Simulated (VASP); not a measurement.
# As: single point with PBE

The system is As.

```
As
1.0
     3.08188   -1.73655    0.00000
     3.08188    1.73655    0.00000
    -0.12775    0.00000    4.29691
As
3
Direct
  0.31769 0.31769 0.68403
  0.68231 0.68231 0.31597
  0.00000 0.00000 0.00000
```

The cell was built by a generator and needn't be a form met in nature.

```yaml
Program: VASP 6.6.1
Task: single point
Functional: PBE
Potentials_or_basis: VASP PAW PBE potentials, release 64 (As)
Cutoff: 520 eV
k_mesh: 6 × 6 × 4
Occupations: gaussian, width 0.1 eV
Spin: no spin polarisation
Dipole_correction: no
Further_INCAR_settings: ALGO = Fast; EDIFF = 1e-07; NBANDS = 14
```

| Property | Result |
| --- | --- |
| Pressure | 44.0 GPa |
| Largest force | 1.796 eV/Å |
| Band gap on the k mesh | none (metal or under the smearing width) |

Forces on the atoms (eV/Å):
```
As   1.098  0.000 -1.421
As  -1.098  0.000  1.421
As   0.000  0.000  0.000
```

Stress tensor (GPa, compression positive):
```
43.94  0.00  1.13
 0.00 44.07  0.00
 1.13  0.00 44.03
```

Levels at points of the mesh, in eV from the Fermi level:
```
           k point  band 4  band 5  band 6  band 7  band 8  band 9  band 10  band 11  band 12  band 13
(0.00, 0.00, 0.00)   -3.07   -2.43   -2.09   -1.50   -0.03    0.59     4.25     5.26     5.34     7.75
(0.50, 0.00, 0.00)   -6.14   -5.81   -4.87   -4.64    0.49    1.46     2.47     3.37     3.95    11.25
(0.50, 0.50, 0.00)   -5.98   -5.75   -5.47   -4.34    1.13    1.89     2.31     3.49     3.98    11.43
(0.00, 0.00, 0.50)   -2.74   -2.65   -2.44   -0.54    0.45    0.56     1.13     1.93     2.23     5.04
(0.50, 0.00, 0.50)   -9.42   -4.55   -3.40   -2.77   -2.48    4.49     4.91     6.60     7.03     7.87
(0.50, 0.50, 0.50)   -9.14   -4.06   -3.30   -2.50   -2.09    3.64     4.66     7.29     7.34     8.53
```

Run time: 17 s on 1 thread of Intel(R) Xeon(R) Platinum 8559C (Emerald Rapids), with other jobs on the host, peak memory 0.16 GiB.

Caveat: the k mesh is coarse (spacing up to 0.37 Å⁻¹), so the values aren't converged; the pressure on the cell as given is tens of GPa; forces of over 1 eV/Å show positions far from the minimum, so gaps and moduli don't describe the material at rest.
